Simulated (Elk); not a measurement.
Structural energies of virtual metals along a row

Elk 11.2.3 (with local patches), all-electron APW+lo under PBEsol, scalar-relativistic bands without spin–orbit coupling, R·Kmax = 7.5, k spacing 0.17 Å⁻¹, smearing 0.05 to 0.08 eV. Each row is a metal of one kind of atom with the nuclear charge Z (fractional values are virtual atoms), in bcc, fcc and hcp (c/a = 1.62) at the volume given, which was set and not relaxed, so trends mix Z with V. N(EF) comes from the interpolated density of states. Spin is left out. Energies are extrapolated to zero smearing and carry up to 10 meV/atom of mesh noise.

| Z | V (Å³/atom) | fcc − bcc (meV/atom) | hcp − bcc (meV/atom) | N(EF) bcc (states/eV) | sphere radius (bohr) |
| --- | --- | --- | --- | --- | --- |
| 71.17 | 28.05 | ? | ? | 2.31 | 2.60 |
| 75.40 | 14.69 | -497 | ? | 1.25 | 2.40 |
| 75.99 | 14.29 | -755 | -892 | 1.30 | 2.38 |
| 79.46 | 20.49 | -18 | -25 | 0.33 | 2.60 |
| 80.70 | 27.20 | 8 | 0 | 0.55 | 2.60 |
| 81.54 | 29.82 | -32 | -13 | 0.51 | 2.60 |
| 81.98 | 29.99 | -42 | -22 | 0.59 | 2.60 |
| 82.26 | 30.02 | -15 | -26 | 0.60 | 2.60 |

(1) Fill in "hcp − bcc (meV/atom)" for the row "75.40".

(2) What belongs in the row "71.17", column "hcp − bcc (meV/atom)"?

(3) Give the missing entry: row "71.17", column "fcc − bcc (meV/atom)".

Results:

(1) -649.

(2) -174.

(3) -135.

Run times: 24 timed runs behind this took 21 s to 1.9 min of wall time each (median 42 s), on one thread of Arm Neoverse N1. Launch command: `OMP_NUM_THREADS=1 elk`. The hosts were shared with other jobs, which can slow a run.
